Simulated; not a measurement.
The calculation used an electronic-structure code, DFT PBE, scalar-relativistic, plane waves, PAW. All cells share a 420 eV cutoff and Γ-centred k meshes spaced at most about 0.3 Å⁻¹ (about 0.25 or finer for metals, 2π included). No spin polarisation.

These are static total energies at zero pressure.

Two relaxed structures of Sc2F3:

1. Space group R32 (No. 155), trigonal, a = 5.750 Å, c = 7.151 Å. Sc is surrounded by 6 F at 2.27 Å; F has 4 Sc at 2.27 Å and 4 F at 2.50–2.57 Å.

2. Space group Cmmm (No. 65), orthorhombic, a = 6.168 Å, b = 6.564 Å, c = 4.066 Å. Around Sc lie 2 F at 2.03 Å, 2 F at 2.25 Å and 2 Sc at 3.08 Å; F on a site of symmetry 2/m is surrounded by 2 Sc at 2.03 Å; F on a site of symmetry mmm is surrounded by 4 Sc at 2.25 Å.

Question: Which is lower in energy, and by how much?

Answer: Cell 2 is lower, by 212 meV/atom. Cell 1 has space group R32 (No. 155), 13.7 Å³/atom and no gap on its mesh; cell 2 has space group Cmmm (No. 65), 16.5 Å³/atom and no gap. Counting F atoms around Sc (those within 1.25 times the shortest such distance or 1.15 times the sum of covalent radii, 1.27 where that leaves under three; a plus sign parts nearer from farther groups), cell 1 has Sc 6 and cell 2 has Sc 2+2. The lower one is the more open, so pressure narrows the difference. Both come from invented guesses. The lowest form computed isn't among them: it has space group C2/m (No. 12), 14.6 Å³/atom and lies 259 meV/atom below the best shown.

In R32, Cmmm an odd number of electrons in the primitive cell allows no gap without spin; a larger cell or a magnetic state could open one. A magnetic state wasn't ruled out in cells without spin, among them R32, Cmmm. Cells relaxed within their symmetry can be saddle points. Some candidate types were left out of the draw beforehand, so a known form may be missing.
